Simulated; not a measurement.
# Elastic constants of AlGaSbN: input and output

All numbers below come from an electronic-structure code, DFT PBE, scalar-relativistic, plane waves, PAW.

Launched with:
```bash
dft run input.yaml --threads 2 --pin off --max-ram 7168MiB --backend cpu --events-out ev --progress --plain --runs-dir out
```

Input (bare energies are in eV):
```yaml
crystal:
  lattice:
    - [3.1978932499, 0.0, 0.0]
    - [0.0, 4.0836853252, 0.0]
    - [0.0, 0.0, 5.8453009362]
  atoms:
    - { symbol: Al, position: [0.5, 0.5, 0.4130423613] }
    - { symbol: Ga, position: [0.0, 0.0, 0.1256108462] }
    - { symbol: Sb, position: [0.5, 0.0, 0.7168197319] }
    - { symbol: "N", position: [0.0, 0.5, 0.2445270606] }
basis:
  ecutwfc: 420
kpoints:
  mp_grid: { grid: [12, 12, 8] }
hamiltonian:
  xc: pbe
scf:
  occupations: { method: fermi_dirac, width: 0.15 }
output:
  forces: true
  stress: true
  eigenvalues: true
elastic:
  mode: relaxed_ion
  amplitude: 0.005
  stencil: two_point
```

From the output:
```
--- Elastic constants: 6 strain directions × 2 members + reference (group order 4) ---
  dense FFT box of the reference and of every strained cell: 24×30×40
  strains applied: 11, 22, 33, 23, 13, 12; error gains: componentwise 1.00 (the most a stress slope's error grows in a printed constant), spectral 1.00 (1 for all six strains in a standard setting)
  reference relaxed by the batch: 3 steps; max|allowed force component| 1.87e-4 eV/Å at the deck's positions, 1.05e-5 at the last accepted step, 1.05e-5 by the solve of record
  largest displacement 1.9e-5 Å; the constants are those of the deck's cell at these positions:
  atoms:
    - { symbol: Al, position: [0.5, 0.5, 0.4130435105155838] }
    - { symbol: Ga, position: [0.0, 0.0, 0.12561154065247282] }
    - { symbol: Sb, position: [0.5, 0.0, 0.7168164932447252] }
    - { symbol: N, position: [0.0, 0.5, 0.24452845558721822] }
  C = ∂σ_k/∂η_j (tension-positive GPa; Voigt order 11 22 33 23 13 12):
       163.161     24.411     39.295      0.000      0.000      0.000
        24.392    119.853     60.831      0.000      0.000      0.000
        39.301     60.829     91.074      0.000      0.000      0.000
         0.000      0.000      0.000     32.185      0.000      0.000
         0.000      0.000      0.000      0.000     11.474      0.000
         0.000      0.000      0.000      0.000      0.000     28.244
  reference stress σ⁰ (GPa):     -0.000      0.001     -0.000     -0.000     -0.000     -0.000
  C* (energy form; C + prestress term) asymmetry max|C*_kj − C*_jk| = 1.887e-2 GPa — a small one proves nothing (zero by symmetry where the batch's group is 432, −43m or m−3m); a large one is finite-difference/SCF noise where every solve ...
  moduli (Voigt/Reuss/Hill, GPa): K = 69.24/68.29/68.76   G = 31.02/22.86/26.94   E = 71.48   ν = 0.327
  mechanically stable: yes (min eigenvalue of sym C = 11.47 GPa)
  the stresses are not corrected for the forces that the relaxations left standing (`elastic.f_tol`)
  strain η (Voigt 11):  stress-route row diagonal C_11 = 163.16 GPa, energy-path curvature d²(F+E_count+ΔE)/dδ²/Ω₀ = 163.16 GPa
         δ    σ_11 (GPa) F (eV) n_scf n_hpsi n_pw
    -5.000e-3      -0.8336      -11189.5653226      10  103312   1516   relax 4 steps, max|allowed force component| 6.35e-6 eV/Å
     5.000e-3       0.7980      -11189.5653596      10  106112   1530   relax 3 steps, max|allowed force component| 1.22e-5 eV/Å
  strain η (Voigt 22):  stress-route row diagonal C_22 = 119.85 GPa, energy-path curvature d²(F+E_count+ΔE)/dδ²/Ω₀ = 119.88 GPa
         δ    σ_22 (GPa) F (eV) n_scf n_hpsi n_pw
    -5.000e-3      -0.6073      -11189.5655795      10  103248   1516   relax 6 steps, max|allowed force component| 6.99e-8 eV/Å
     5.000e-3       0.5913      -11189.5656030      10  103221   1524   relax 3 steps, max|allowed force component| 5.93e-6 eV/Å
  strain η (Voigt 33):  stress-route row diagonal C_33 = 91.07 GPa, energy-path curvature d²(F+E_count+ΔE)/dδ²/Ω₀ = 91.10 GPa
         δ    σ_33 (GPa) F (eV) n_scf n_hpsi n_pw
    -5.000e-3      -0.4615      -11189.5657543      10  103388   1516   relax 5 steps, max|allowed force component| 1.75e-7 eV/Å
     5.000e-3       0.4492      -11189.5657826      10  103191   1530   relax 6 steps, max|allowed force component| 1.25e-7 eV/Å
  strain η (Voigt 23):  stress-route row diagonal C_44 = 32.18 GPa, energy-path curvature d²(F+E_count+ΔE)/dδ²/Ω₀ = 32.19 GPa
         δ    σ_23 (GPa) F (eV) n_scf n_hpsi n_pw
    -5.000e-3      -0.1609      -11189.5661069      10  151628   1518   relax 5 steps, max|allowed force component| 1.71e-5 eV/Å
     5.000e-3       0.1609      -11189.5661069      10  147506   1518   relax 5 steps, max|allowed force component| 3.92e-5 eV/Å
  strain η (Voigt 13):  stress-route row diagonal C_55 = 11.47 GPa, energy-path curvature d²(F+E_count+ΔE)/dδ²/Ω₀ = 11.47 GPa
         δ    σ_13 (GPa) F (eV) n_scf n_hpsi n_pw
    -5.000e-3      -0.0574      -11189.5662412      10  147077   1518   relax 6 steps, max|allowed force component| 4.08e-5 eV/Å
     5.000e-3       0.0573      -11189.5662412      10  147188   1518   relax 6 steps, max|allowed force component| 1.58e-5 eV/Å
  strain η (Voigt 12):  stress-route row diagonal C_66 = 28.24 GPa, energy-path curvature d²(F+E_count+ΔE)/dδ²/Ω₀ = 28.24 GPa
         δ    σ_12 (GPa) F (eV) n_scf n_hpsi n_pw
    -5.000e-3      -0.1412      -11189.5661424      10  155423   1516   relax 3 steps, max|allowed force component| 1.60e-5 eV/Å
     5.000e-3       0.1412      -11189.5661424      10  155526   1516   relax 3 steps, max|allowed force component| 2.45e-5 eV/Å
```

It took 36 min on 2 threads of Intel(R) Xeon(R) Platinum 8259CL CPU @ 2.50GHz (Skylake/Cascade Lake), on a shared host, peak memory 1 GiB.

The cell was built by swapping an element in a database structure (itself possibly hypothetical) and relaxing; it need not be the stable form of this composition. In a metal, frequencies and elastic constants depend on the k mesh and the smearing, soft modes and shear constants most.

The least eigenvalue is 11.5 GPa; in a metal on this mesh the verdict on stability isn't firm within about 20 GPa or a tenth of the bulk modulus.